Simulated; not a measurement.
# Relaxing zinc (fcc)

Level of theory: DFT, PBE, plane waves (420 eV) with PAW, scalar-relativistic.

k-point mesh 14×14×14, Fermi-Dirac smearing 0.1 eV, no spin polarisation. Cell and atoms relax.

Starting structure:

```yaml
crystal:
  lattice:
    - [0.00000, 1.96655, 1.96655]
    - [1.96655, 0.00000, 1.96655]
    - [1.96655, 1.96655, 0.00000]
  atoms:
    - { symbol: Zn, position: [0.00000, 0.00000, 0.00000] }
```

Question: What cell does the relaxation end in?

Answer: Fm-3m with a = 3.931 Å; 15.19 Å³ per atom against 15.21 at the start (-0.1 %).

Question: How much energy does the relaxation gain?

Answer: 0.0 meV per atom.

Timing: the PBE relaxation behind this needed 4.7 s (wall time) on one thread (processor not recorded). The program was a development build.
